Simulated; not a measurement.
**AlBAs2 (ordering on zincblende): the band gap by level of theory**

All numbers come from an electronic-structure code. The calculation is non-magnetic, and the structure need not be a phase that has been made.

Structure: an ordered 8-atom cell of AlBAs2 on the zincblende lattice (R3m), at its r2SCAN minimum. The symmetry is R3m (No. 160, trigonal); a = 3.695 Å, c = 36.964 Å in the conventional setting, 18.21 Å³ an atom. B has 4 As at 2.08–2.23 Å; B has 4 As at 2.07–2.23 Å; Al has 4 As at 2.35–2.46 Å; Al has 4 As at 2.35–2.43 Å; As has 4 B at 2.07–2.23 Å; As has 3 B at 2.23 Å and 1 Al at 2.46 Å; As has 4 Al at 2.35–2.43 Å; As has 1 B at 2.08 Å and 3 Al at 2.35 Å.

Relaxed lattice by functional, symmetry kept:
```tsv
functional	k mesh	a (Å)	c (Å)	volume (Å³/atom)
PBE	8×8×8	3.716	37.261	18.57
r2SCAN	8×8×8	3.695	36.964	18.21
```

Band edges at fixed r2SCAN geometry:
```tsv
level	k mesh	gap (eV)	kind	edges	least direct gap (eV)	rough cost
PBE	8×8×8	0.61	indirect	Γ → T	0.62	100 core-seconds
PBE+SOC	8×8×8	0.51	indirect	Γ → T	0.52	10 core-minutes
r2SCAN	8×8×8	0.86	indirect	Γ → T	0.87	2.4 core-minutes
HSE06	4×4×4	1.31	indirect	Γ → F	1.39	24 core-minutes
PBE0	4×4×4	1.99	indirect	Γ → F	2.08	27 core-minutes
```
PBE, PBE+SOC: smearing of 0.02 eV; the others have fixed occupations.
Wave cutoffs: 420 eV, 500 eV (r2SCAN).
Costs come from shared machines and give only the order; PBE's includes the band path. The runs had 4 threads of Intel(R) Xeon(R) Processor @ 2.50GHz (Skylake/Cascade Lake), with other jobs on the host.

With HSE06 the valence top lies at Γ and the conduction bottom at F, 1.31 eV higher; the smallest vertical gap, at Γ, is 1.39 eV. Spin-orbit coupling changes the PBE gap by -0.10 eV, to 0.51 eV.

r2SCAN covers 36 % of the step from PBE to HSE06, while HSE06 needs about 10 times r2SCAN's cost (on a coarser mesh). For gaps to 0.1 eV, spin-orbit coupling (up to 0.10 eV here) has to be included. Direct and least gap lie within 0.04 eV at some levels, so the kind of gap isn't settled.

Only the levels marked +SOC include spin-orbit coupling.
